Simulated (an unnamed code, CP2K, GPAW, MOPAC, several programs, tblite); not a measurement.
## What each method gives for InGaAs2 (ordering on zincblende)

An ordered 4-atom cell of InGaAs2 on the zincblende lattice (P-4m2), relaxed with r2SCAN in the unnamed code, was computed with several methods. The symmetry is P-4m2 (No. 115, tetragonal); a = 4.156 Å, c = 5.914 Å in the conventional setting, 25.53 Å³ an atom. Ga is surrounded by 4 As at 2.48 Å; As is surrounded by 2 Ga at 2.48 Å and 2 In at 2.62 Å; In is surrounded by 4 As at 2.62 Å. Values at 0 K without nuclear motion; spin polarisation is off, and the phase may be a hypothetical one.

```xyz
4
Lattice="4.1560 0.0000 0.0000 0.0000 4.1560 0.0000 0.0000 0.0000 5.9135" Properties=species:S:1:pos:R:3 pbc="T T T"
Ga    0.0000    0.0000    0.0000
As    0.0000    2.0780    1.3605
In    2.0780    2.0780    2.9568
As    2.0780    0.0000    4.5530
```

Gaps and times are for a single point on this cell; volume and bulk modulus come from each method's own relaxation or energy curve at fixed shape, which is too stiff where a cell has free coordinates or axes. Times are rough, from shared hosts (Arm Neoverse V1), and each method has its own mesh and cell size. A double dagger marks a value from a curve with shape and coordinates held. PM6 (MOPAC), PM7 (MOPAC), GFN2-xTB (tblite) treat a cluster of cells at its zone centre, which samples few k points: where these miss a band edge, the gap comes out too large for that reason alone. Gaps from k meshes are read at a limited set of points (mesh, symmetry points, PBE's band edges), so each method's own least gap may be somewhat smaller. xTB and the PM methods were fitted mostly to molecules, and can miss a solid's gap by electronvolts. Minimal bases can be far off for gaps. d marks a direct gap, i an indirect one (no mark: not told apart), a dash a value that wasn't computed or didn't pass its checks.

```
                              method              kind  gap (eV)  own volume (Å³/atom)  bulk modulus (GPa)  atoms computed  processor time
light PBE (260 eV and a coarse mesh)  light plane-wave         0                     –                   –               4           2.5 s
                         PM6 (MOPAC)    semi-empirical      3.51                     –                   –              32               –
                         PM7 (MOPAC)    semi-empirical      5.83                25.44‡                 99‡              32               –
                   GFN2-xTB (tblite)     tight binding      0.23                     –                   –              32               –
                      PBE/SZV (CP2K)       small basis    0.11 d                     –                   –               4               –
              PBE/single zeta (GPAW)       small basis         0                     –                   –               4               –
                                 PBE         semilocal         0                 26.59                 54‡               4            13 s
                     PBE/DZVP (CP2K)       small basis         0                     –                   –               4               –
                              r2SCAN         semilocal    0.30 d                 25.53                 64‡               4            29 s
```

Against r2SCAN (0.30 eV) and with closed or daggered gaps left aside, the nearest gap at the points sampled is that of GFN2-xTB (tblite) (-0.07 eV) and the farthest that of PM7 (MOPAC) (+5.53 eV). r2SCAN is only a yardstick of convenience: semilocal gaps usually lie below measured ones, which GLLB-SC and hybrids aim to mend.

Volumes against r2SCAN's: PBE +4.1 %.

Runs without a result: GFN1-xTB (tblite) (single point).

With PBE the bands overlap or touch, or nearly. Semilocal functionals can close a real gap, so this doesn't show a metal; small gaps of other methods may in turn close between the points read or with spin-orbit coupling, and the solid may be a semimetal.

No spin-orbit coupling is included; it can move band edges with weight on the heavy atoms by tenths of an eV.
